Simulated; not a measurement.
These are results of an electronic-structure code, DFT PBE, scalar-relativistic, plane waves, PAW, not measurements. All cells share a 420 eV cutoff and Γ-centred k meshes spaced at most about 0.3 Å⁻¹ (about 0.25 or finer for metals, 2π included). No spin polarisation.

Each guess is relaxed in cell and atoms at zero pressure, on a coarse mesh first where it starts far from rest and then on a converged one. The steps can't lower the symmetry of the start, but it can rise. Energies are static (0 K, no zero-point motion).

Two unrelaxed guesses for CdPtF₃:

Guess 1.

```yaml
crystal:
  lattice:
    - [4.17180, 0.00000, 0.00000]
    - [0.00000, 2.97745, 3.06364]
    - [0.00000, -2.97745, 3.06364]
  atoms:
    - { symbol: Cd, position: [0.00000, 0.94502, 0.94502] }
    - { symbol: Pt, position: [0.50000, 0.50688, 0.50688] }
    - { symbol: F, position: [0.50000, 0.03203, 0.56315] }
    - { symbol: F, position: [0.50000, 0.56315, 0.03203] }
    - { symbol: F, position: [0.00000, 0.55991, 0.55991] }
```

Guess 2.

```yaml
crystal:
  lattice:
    - [3.92769, 0.00000, 0.00000]
    - [0.00000, 3.92769, 0.00000]
    - [0.00000, 0.00000, 3.92769]
  atoms:
    - { symbol: Cd, position: [0.50000, 0.50000, 0.50000] }
    - { symbol: Pt, position: [0.00000, 0.00000, 0.00000] }
    - { symbol: F, position: [0.00000, 0.00000, 0.50000] }
    - { symbol: F, position: [0.00000, 0.50000, 0.00000] }
    - { symbol: F, position: [0.50000, 0.00000, 0.00000] }
```

Question: Do they relax into the same structure? If not, which is lower?

Answer: No. Guess 1 ends lower, by 260 meV/atom. Guess 1: Amm2 at 15.2 Å³/atom → Amm2 at 16.5 Å³/atom; Guess 2: Pm-3m at 12.1 Å³/atom → Pm-3m (cubic perovskite type) at 16.4 Å³/atom. Counting F atoms around Cd and Pt (those within 1.25 times the shortest such distance or 1.15 times the sum of covalent radii, 1.27 where that leaves under three; the shortest distance is added where it exceeds 1.18 times the sum of covalent radii), the end of guess 1 has Cd 1, Pt 4 and the end of guess 2 has Cd 12 from 3.1 Å, Pt 6. End of guess 1. Conventional cell: a = 4.709 Å, b = 5.362 Å, c = 6.543 Å. Cd has 1 F at 2.10 Å, 4 F at 2.71 Å and 2 Pt at 2.76 Å; Pt has 4 F at 2.08–2.15 Å and 2 Cd at 2.76 Å; around F on a site of symmetry m lie 2 Pt at 2.08–2.15 Å; 1 more site not described. End of guess 2. Conventional cell: a = 4.340 Å. Cd has 12 F at 3.07 Å (long against covalent radii, as for large ions); Pt is surrounded by 6 F at 2.17 Å; F is surrounded by 2 Pt at 2.17 Å, 4 Cd at 3.07 Å and 8 F at 3.07 Å.

Ends held by symmetry can be saddle points. Spin–orbit coupling, which can matter for Pt, is left out. In Amm2, Pm-3m an odd number of electrons in the primitive cell allows no gap without spin; a larger cell or a magnetic state could open one. A magnetic state wasn't ruled out in cells without spin, among them Amm2, Pm-3m.
